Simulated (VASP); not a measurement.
# BP: G0W0 on PBE, by k mesh and long-wave term of the screening

BP, F-43m (no. 216), 2 atoms in the cell. PBE, GW; PAW potentials P_GW, B_GW (PBE set).

| k mesh | Long-wave term of the screening | Quasiparticle gap on the mesh (eV) | Gap of the starting point on the mesh (eV) | Quasiparticle gap at the zone centre (eV) | Starting gap at the zone centre (eV) | Correction of the gap between the band edges on the mesh (eV) |
|---|---|---|---|---|---|---|
| 3 × 3 × 3 | perturbation theory (k.p) | 1.95 | 1.34 | 4.19 | 3.36 | 0.61 |
| 3 × 3 × 3 | finite differences along k (LPEAD) | 2.22 | 1.34 | 4.46 | 3.36 | 0.88 |
| 4 × 4 × 4 | perturbation theory (k.p) | 1.91 | 1.32 | 4.25 | 3.39 | 0.59 |
| 4 × 4 × 4 | finite differences along k (LPEAD) | 2.04 | 1.32 | 4.38 | 3.39 | 0.72 |
| 6 × 6 × 6 | perturbation theory (k.p) | 1.95 | 1.33 | 4.28 | 3.40 | 0.62 |
| 6 × 6 × 6 | finite differences along k (LPEAD) | 1.98 | 1.33 | 4.31 | 3.40 | 0.65 |

Limits: rows 1, 2: the gaps are those between levels on the mesh, so a band edge that lies off it isn't seen; an odd mesh misses the points of the zone boundary, where band edges often lie; rows 3, 4, 5, 6: the gaps are those between levels on the mesh, so a band edge that lies off it isn't seen.

## Input of the first row

INCAR.step1:
```
ALGO     = Normal         # electronic algorithm
EDIFF    = 1E-8           # SCF threshold, eV
ENCUT    = 400            # plane-wave cutoff, eV
GGA      = PE             # functional
ISMEAR   = 0              # smearing method
KPAR     = 4            
LASPH    = True           # aspherical terms in the spheres
LCHARG   = False          # write CHGCAR
LREAL    = False          # projectors in reciprocal space
LWAVE    = True           # write WAVECAR
NELM     = 150            # most SCF steps
PREC     = Accurate       # precision mode
SIGMA    = 0.05           # smearing width, eV
```

INCAR.step2, as INCAR.step1 but for:
```
- ALGO = Normal
- NELM = 150
+ ALGO = Exact
+ ISTART = 1
+ LOPTICS = True
+ NBANDS = 64
+ NELM = 1
```

INCAR.step3, as INCAR.step2 but for:
```
- ALGO = Exact
- EDIFF = 1E-8
- LOPTICS = True
- LWAVE = True
- NELM = 1
+ ALGO = EVGW0
+ ENCUTGW = 130
+ LWAVE = False
+ NBANDSGW = 8
+ NELMGW = 1
+ NOMEGA = 50
+ OMEGAMAX = 20
+ PRECFOCK = Fast
```

KPOINTS:
```
k-points
0
Gamma
  3 3 3
```

POSCAR:
```
BP
1.0
    0.0000000000      2.2690000000      2.2690000000
    2.2690000000      0.0000000000      2.2690000000
    2.2690000000      2.2690000000      0.0000000000
P B
1 1
Direct
    0.7500000000      0.7500000000      0.7500000000
    0.0000000000      0.0000000000      0.0000000000
```

Commands (each step's output is kept before the next begins):
```
cat potpaw_PBE.64/P_GW/POTCAR potpaw_PBE.64/B_GW/POTCAR > POTCAR
cp INCAR.step1 INCAR
mpirun -np 4 vasp_std > vasp.out
cp INCAR.step2 INCAR
mpirun -np 4 vasp_std > vasp.out
cp INCAR.step3 INCAR
mpirun -np 4 vasp_std > vasp.out
```

Changes of the last row against the first:
```
(step 2)
+ LPEAD = True
(KPOINTS)
-  3 3 3
+  6 6 6
```

VASP 6.6.1 took 7.6 s on 4 cores (Intel Xeon Platinum 8375C @ 2.90GHz (Ice Lake)), a shared host.
